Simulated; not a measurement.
Input and command of a plane-wave DFT calculation:

```yaml
crystal:
  lattice:
    - [4.7130537113, 0.0, 0.0]
    - [0.0, 4.7130537113, 0.0]
    - [0.0, 0.0, 4.7130537113]
  atoms:
    - { symbol: Ge, position: [0.5, 0.0, 0.0] }
    - { symbol: Ge, position: [0.0, 0.5, 0.0] }
    - { symbol: Ge, position: [0.0, 0.0, 0.5] }
    - { symbol: Br, position: [0.0, 0.0, 0.0] }
basis:
  ecutwfc: 420
kpoints:
  mp_grid: { grid: [4, 4, 4] }
hamiltonian:
  xc: pbe
scf:
  occupations: { method: gaussian, width: 0.1 }
  lower_state_search: "off"
output:
  forces: true
  stress: true
  eigenvalues: true
relax:
  adjacent_minimum: "off"
  f_tol: 0.04
  max_steps: 70
  cell: { stress_tol: 0.4 }
```

```bash
dft run input.yaml --threads 1 --pin off --max-ram 2560MiB --backend cpu --events-out ev --progress --plain --runs-dir out
```

Processor: Arm Neoverse V1, 1 thread, on a host shared with other jobs.

Estimate time, memory and problem size.

About 20 s on 1 thread of Arm Neoverse V1, with other jobs on the host, peak memory 0.37 GiB. It solves 30 bands at 10 k points (the mesh reduced by the symmetry that the task leaves, which can be less than the crystal's) with about 2945 plane waves (on the last cell), in 51 SCF iterations over 8 ionic steps.
